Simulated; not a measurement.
**(110) slab of diamond, 6.3 Å thick as cut, ended by OH**

PAW, plane waves, no spin–orbit coupling unless named; atoms relaxed with PBEsol, the curve by HSE06. The curve holds the local part of the PAW potentials, so its shape inside matter depends on the files.

```xyz
20
Lattice="1.7769 -1.7769 0.0000 0.0000 0.0000 3.5538 -15.4024 -15.4024 0.0000" Properties=species:S:1:pos:R:3 pbc="T T T"
C    -9.0325   -9.0360    3.5364
C    -5.5224   -5.5353    3.5357
C    -8.1465   -8.1500    0.8855
C    -7.2587   -7.2624    3.5494
C    -8.1057  -11.6540    0.8991
C    -6.3727   -6.3764    0.8985
C    -7.2581   -9.0386    1.7722
C    -6.3704   -8.1510    2.6627
C    -8.9858  -10.7754    1.7576
C    -5.4839   -7.2647    1.7598
C    -8.1446   -9.9249    2.6752
C    -4.6427   -6.4143    2.6772
O    -4.5784   -4.6244    0.4348
O    -9.0496  -12.5642    0.4451
O    -9.8995  -11.7206    2.2062
O    -3.7297   -5.4692    2.2276
H    -3.1992   -5.8695    1.3313
H   -10.4288  -11.3202    3.1035
H   -10.6377  -11.5298    1.3269
H    -2.9912   -5.6591    3.1075
```

Planar mean of the electrostatic potential energy along the normal, from the vacuum level:

```json
{"z (Å)": "0.00", "v (eV)": "0.00"}
{"z (Å)": "0.29", "v (eV)": "0.00"}
{"z (Å)": "0.73", "v (eV)": "0.00"}
{"z (Å)": "1.02", "v (eV)": "0.00"}
{"z (Å)": "1.31", "v (eV)": "0.00"}
{"z (Å)": "1.74", "v (eV)": "0.00"}
{"z (Å)": "2.03", "v (eV)": "0.00"}
{"z (Å)": "2.32", "v (eV)": "0.00"}
{"z (Å)": "2.76", "v (eV)": "0.00"}
{"z (Å)": "3.05", "v (eV)": "0.00"}
{"z (Å)": "3.34", "v (eV)": "0.00"}
{"z (Å)": "3.78", "v (eV)": "0.00"}
{"z (Å)": "4.07", "v (eV)": "-0.01"}
{"z (Å)": "4.36", "v (eV)": "-0.01"}
{"z (Å)": "4.79", "v (eV)": "-0.05"}
{"z (Å)": "5.08", "v (eV)": "-0.16"}
{"z (Å)": "5.37", "v (eV)": "-0.55"}
{"z (Å)": "5.81", "v (eV)": "-3.69"}
{"z (Å)": "6.10", "v (eV)": "-12.71"}
{"z (Å)": "6.39", "v (eV)": "-18.39"}
{"z (Å)": "6.83", "v (eV)": "-13.76"}
{"z (Å)": "7.12", "v (eV)": "-8.76"}
{"z (Å)": "7.41", "v (eV)": "-13.23"}
{"z (Å)": "7.84", "v (eV)": "-21.43"}
{"z (Å)": "8.13", "v (eV)": "-16.71"}
{"z (Å)": "8.42", "v (eV)": "-12.10"}
{"z (Å)": "8.86", "v (eV)": "-20.44"}
{"z (Å)": "9.15", "v (eV)": "-20.72"}
{"z (Å)": "9.44", "v (eV)": "-14.01"}
{"z (Å)": "9.87", "v (eV)": "-14.78"}
{"z (Å)": "10.17", "v (eV)": "-21.17"}
{"z (Å)": "10.46", "v (eV)": "-19.77"}
{"z (Å)": "10.75", "v (eV)": "-12.83"}
{"z (Å)": "11.18", "v (eV)": "-16.09"}
{"z (Å)": "11.47", "v (eV)": "-21.66"}
{"z (Å)": "11.76", "v (eV)": "-18.65"}
{"z (Å)": "12.20", "v (eV)": "-11.34"}
{"z (Å)": "12.49", "v (eV)": "-17.43"}
{"z (Å)": "12.78", "v (eV)": "-21.83"}
{"z (Å)": "13.21", "v (eV)": "-14.09"}
{"z (Å)": "13.51", "v (eV)": "-13.32"}
{"z (Å)": "13.80", "v (eV)": "-19.70"}
{"z (Å)": "14.23", "v (eV)": "-17.62"}
{"z (Å)": "14.52", "v (eV)": "-9.63"}
{"z (Å)": "14.81", "v (eV)": "-10.83"}
{"z (Å)": "15.25", "v (eV)": "-18.19"}
{"z (Å)": "15.54", "v (eV)": "-16.62"}
{"z (Å)": "15.83", "v (eV)": "-8.18"}
{"z (Å)": "16.26", "v (eV)": "-1.08"}
{"z (Å)": "16.55", "v (eV)": "-0.32"}
{"z (Å)": "16.84", "v (eV)": "-0.10"}
{"z (Å)": "17.28", "v (eV)": "-0.01"}
{"z (Å)": "17.57", "v (eV)": "0.00"}
{"z (Å)": "17.86", "v (eV)": "0.00"}
{"z (Å)": "18.30", "v (eV)": "0.00"}
{"z (Å)": "18.59", "v (eV)": "0.00"}
{"z (Å)": "18.88", "v (eV)": "0.00"}
{"z (Å)": "19.31", "v (eV)": "0.00"}
{"z (Å)": "19.60", "v (eV)": "0.00"}
{"z (Å)": "19.89", "v (eV)": "0.00"}
{"z (Å)": "20.33", "v (eV)": "0.00"}
{"z (Å)": "20.62", "v (eV)": "0.00"}
{"z (Å)": "20.91", "v (eV)": "0.00"}
{"z (Å)": "21.35", "v (eV)": "0.00"}
{"z (Å)": "21.64", "v (eV)": "0.00"}
```

Task: How far below the vacuum level do the top filled and the lowest empty level lie, by each functional?

Result: PBEsol: 4.95 and 1.13 eV (gap 3.82 eV, a 6×4×1 mesh); HSE06: 6.00 and 0.71 eV (gap 5.29 eV, a 4×3×1 mesh). Either level can be a surface state and not a band edge of the crystal.

Wall times: PBEsol single point (2 atoms), 2 s on one NVIDIA GB300 GPU, with 8 threads; PBEsol relaxation (20 atoms), 32 s on 7 threads; HSE06 single point (2 runs, 2 to 20 atoms), 27 to 48 s each on 7 to 8 threads, plus one NVIDIA GB300 GPU for one of the runs. They ran on 7 to 8 threads of Arm Neoverse V2, plus one NVIDIA GB300 GPU for 2 of the runs. Each time covers all that its run computed. The hosts were shared, and the program was a development build.
